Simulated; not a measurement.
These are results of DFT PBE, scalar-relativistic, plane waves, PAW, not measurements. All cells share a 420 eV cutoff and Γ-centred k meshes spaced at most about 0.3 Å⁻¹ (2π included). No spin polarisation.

All energies are static (0 K, no zero-point motion).

Two forms of Sn₂PbO₃ were relaxed alike.

A.

```
Sn Pb O
1.0
     3.92285    0.00000    0.00000
     0.00000    3.92285    0.00000
     0.00000    0.00000   15.88843
Sn Pb O
4 2 6
Direct
  0.00000 0.50000 0.75480
  0.50000 0.00000 0.92821
  0.00000 0.50000 0.07179
  0.50000 0.00000 0.24520
  0.50000 0.00000 0.60485
  0.00000 0.50000 0.39515
  0.50000 0.50000 0.68331
  0.00000 0.00000 0.68331
  0.50000 0.50000 0.00000
  0.00000 0.00000 0.00000
  0.00000 0.00000 0.31669
  0.50000 0.50000 0.31669
```

B.

```
Sn Pb O
1.0
     3.92383    0.00000    0.00000
     0.00000    3.92383    0.00000
     0.00000    0.00000   15.90308
Sn Pb O
4 2 6
Direct
  0.00000 0.50000 0.07191
  0.00000 0.50000 0.41244
  0.50000 0.00000 0.92809
  0.50000 0.00000 0.58756
  0.00000 0.50000 0.73730
  0.50000 0.00000 0.26270
  0.00000 0.00000 0.65889
  0.00000 0.00000 0.00000
  0.00000 0.00000 0.34111
  0.50000 0.50000 0.65889
  0.50000 0.50000 0.00000
  0.50000 0.50000 0.34111
```

**Question.** Which arrangement of the elements on these sites is preferred, and by what margin?

**Answer.** They are level within the accuracy (2 meV/atom apart, with A the lower in these runs). The two share one framework of sites and differ in which element sits where. A has space group P4/nmm (No. 129), 20.4 Å³/atom and a gap of 0.85 eV on its mesh; B has space group P4/nmm (No. 129), 20.4 Å³/atom and a gap of 0.69 eV. Counting O atoms around Pb and Sn (those within 1.25 times the shortest such distance or 1.15 times the sum of covalent radii, 1.27 where that leaves under three), A and B both have Sn 4, Pb 4. Both come from invented guesses. Shaken at random and relaxed again, B came back. The lowest form computed isn't among them: it has space group Pmmn (No. 59), 20.1 Å³/atom and lies 24 meV/atom below the best shown.

No dispersion correction is applied, so the spacing and binding between layers, chains or molecules are poorly described (P4/nmm at 20.4 Å³/atom), and this can change margins and order among such cells. Spin–orbit coupling, which can matter for Pb, is left out. Kohn–Sham gaps at this level usually fall short of measured ones. The missing spin–orbit coupling can work the other way here.
